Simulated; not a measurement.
Eigenvalues along a path: TeWS (1H layer)

```
W S Te
1.0
     3.36718    0.00000    0.00000
    -1.68359    2.91607    0.00000
     0.00000    0.00000   19.39130
W S Te
1 1 1
Direct
  0.00000 0.00000 0.51111
  0.33333 0.66667 0.58744
  0.33333 0.66667 0.41256
```

The layer was relaxed from a prototype, whose stability wasn't tested.

Level of theory: DFT with PBE, with spin–orbit coupling, in the program; a Γ-centred 12×12×1 k mesh, Fermi–Dirac smearing of 0.02 eV, no spin polarisation. LAPW: all electrons, basis error target 1 meV/atom.

This run: spin-orbit coupling on.

Path points, in fractions of the reciprocal vectors: Γ (0.000, 0.000, 0.000), M (0.500, 0.000, 0.000), K (0.333, 0.333, 0.000). Levels in eV from the valence-band top; bands 65 to 98, counted from the lowest band of the run. The gap is 1.14 eV.

```
# k(1/Å) point b65 b66 b67 b68 b69 b70 b71 b72 b73 b74 b75 b76 b77 b78 b79 b80 b81 b82 b83 b84 b85 b86 b87 b88 b89 b90 b91 b92 b93 b94 b95 b96 b97 b98
0.000 Γ -14.17 -14.17 -12.80 -12.80 -6.13 -6.13 -3.09 -3.09 -2.95 -2.95 -2.81 -2.81 -1.14 -1.14 -0.92 -0.92 0.00 0.00 2.53 2.53 2.59 2.59 3.19 3.19 3.51 3.51 3.86 3.86 4.75 4.75 5.17 5.17 5.67 5.67
0.269 - -13.97 -13.94 -12.66 -12.66 -5.89 -5.85 -3.65 -3.63 -2.97 -2.92 -2.79 -2.56 -1.70 -1.31 -1.22 -1.11 -0.20 -0.12 2.18 2.26 2.51 2.55 2.63 2.76 3.39 3.46 3.88 3.90 5.25 5.26 5.48 5.50 6.21 6.25
0.539 - -13.44 -13.38 -12.22 -12.19 -5.33 -5.25 -4.51 -4.48 -3.50 -3.39 -2.97 -2.92 -2.25 -2.01 -1.31 -1.20 -0.80 -0.75 1.37 1.61 2.19 2.21 2.73 2.99 3.72 3.74 4.64 4.65 5.98 6.00 6.22 6.22 6.77 6.81
0.808 - -12.90 -12.84 -11.49 -11.45 -5.85 -5.81 -4.86 -4.85 -4.26 -4.22 -3.21 -3.19 -2.35 -2.30 -1.24 -1.18 -0.94 -0.91 1.48 1.77 1.98 2.03 3.15 3.47 3.98 4.04 4.81 4.94 5.71 5.74 6.55 6.60 7.15 7.16
1.077 M -12.65 -12.65 -10.98 -10.98 -6.52 -6.52 -5.24 -5.24 -4.14 -4.14 -3.33 -3.33 -2.32 -2.32 -1.09 -1.09 -0.78 -0.78 1.86 1.86 2.16 2.16 3.02 3.02 4.05 4.05 4.31 4.31 6.40 6.40 6.71 6.71 6.91 6.91
1.233 - -12.65 -12.61 -10.95 -10.93 -6.45 -6.42 -5.25 -5.21 -4.15 -4.10 -3.45 -3.35 -2.37 -2.30 -1.76 -1.60 -0.72 -0.44 1.74 1.97 2.06 2.38 3.05 3.12 3.59 3.60 4.59 4.71 6.67 6.73 6.94 6.97 7.31 7.45
1.388 - -12.61 -12.53 -10.83 -10.80 -6.20 -6.14 -5.26 -5.21 -4.14 -4.06 -3.61 -3.45 -2.97 -2.67 -2.22 -2.16 -0.66 -0.32 1.54 1.72 2.27 2.54 2.95 3.21 3.48 3.59 4.87 4.91 6.84 7.12 7.53 7.60 7.67 7.72
1.544 - -12.56 -12.46 -10.69 -10.64 -5.83 -5.75 -5.32 -5.27 -4.28 -4.18 -3.76 -3.68 -3.58 -3.36 -2.27 -2.22 -0.62 -0.23 1.27 1.39 2.34 2.47 2.88 3.29 4.05 4.15 4.85 4.93 6.15 6.51 7.79 7.84 8.26 8.29
1.699 K -12.54 -12.43 -10.62 -10.56 -5.56 -5.52 -5.40 -5.30 -4.61 -4.51 -3.80 -3.73 -3.65 -3.41 -2.32 -2.25 -0.56 -0.14 1.14 1.17 2.35 2.36 3.00 3.41 4.51 4.61 4.62 4.74 5.72 6.02 8.34 8.41 8.51 8.58
2.010 - -12.71 -12.61 -11.09 -11.04 -5.60 -5.55 -5.03 -4.96 -4.13 -4.13 -3.66 -3.58 -3.32 -3.27 -2.06 -1.98 -0.82 -0.48 1.44 1.48 2.17 2.28 2.78 3.05 3.97 4.08 5.27 5.36 6.64 6.67 6.88 7.25 7.88 7.92
2.321 - -13.26 -13.18 -12.01 -11.98 -5.10 -4.96 -4.73 -4.69 -3.69 -3.57 -3.43 -3.21 -2.27 -2.10 -1.82 -1.61 -0.70 -0.48 1.20 1.32 1.98 2.16 2.55 2.73 3.74 3.93 5.08 5.09 6.42 6.47 6.58 6.59 6.82 6.95
2.632 - -13.90 -13.87 -12.61 -12.61 -5.81 -5.77 -3.79 -3.74 -3.05 -2.90 -2.77 -2.54 -1.80 -1.48 -1.36 -1.06 -0.26 -0.16 2.11 2.16 2.27 2.53 2.58 2.75 3.36 3.42 3.98 4.02 5.37 5.38 5.59 5.60 6.39 6.44
2.943 Γ -14.17 -14.17 -12.80 -12.80 -6.13 -6.13 -3.09 -3.09 -2.95 -2.95 -2.81 -2.81 -1.14 -1.14 -0.92 -0.92 0.00 0.00 2.53 2.53 2.59 2.59 3.19 3.19 3.51 3.51 3.86 3.86 4.75 4.75 5.17 5.17 5.67 5.67
```

Run time: the run behind this (3 atoms in its input) needed 3.4 min of wall time on one thread of AMD EPYC 9R45 (Zen 5), with a peak memory of 1.1 GiB. Command: `dft run input.yaml --threads 1 --pin off --max-ram 3584MiB --backend cpu --events-out ev --progress --plain --runs-dir out`. The host was shared with other jobs. The program was a development build.
